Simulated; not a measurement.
# Two states of CdNi₃N

```
CELL_PARAMETERS angstrom
3.88549 0.00000 0.00000
0.00000 3.88549 0.00000
0.00000 0.00000 3.88549
ATOMIC_POSITIONS crystal
Cd 0.00000 0.00000 0.00000
Ni 0.00000 0.50000 0.50000
Ni 0.50000 0.00000 0.50000
Ni 0.50000 0.50000 0.00000
N 0.50000 0.50000 0.50000
```

Level: r2SCAN, with U_eff = 4.02 eV on Ni d (all-electron-ortho-atomic projectors); 500 eV; 6×6×6 Γ-centred mesh; cold occupations (width 0.2146 eV); the program, fixed geometry.

State A: Ni2 up, Ni3 up, Ni4 down (collinear spin). State B: Ni2 up, Ni3 up, Ni4 up (collinear spin).

Task: Compare the two self-consistent states.

Result: State B is lower by 10.6 meV an atom at zero smearing.

```json
{"state": "A", "free energy (meV/atom)": "10.2", "largest moment in a small sphere (μB)": "0.64", "net moment (μB/cell)": "0.63", "gap on mesh (eV)": "metal", "pressure (GPa)": "0.2", "largest force (eV/Å)": "0.00"}
{"state": "B", "free energy (meV/atom)": "0.0", "largest moment in a small sphere (μB)": "0.53", "net moment (μB/cell)": "1.12", "gap on mesh (eV)": "metal", "pressure (GPa)": "-0.6", "largest force (eV/Å)": "0.00"}
```

Origin: a known structure type with other elements, at an estimated volume, so it need not be a known compound. Caveats: another magnetic order, which this cell may not hold, can open a gap; wide smearing.

Cost: of two timed runs behind this (inputs of 5 atoms), the shorter took 60 s of wall time and the longer 2.9 min, on one thread (processor not recorded). Launch command: `dft run input.yaml --threads 1 --pin off --max-ram 2560MiB --backend cpu --events-out ev --progress --plain --runs-dir out`. The program was a development build.
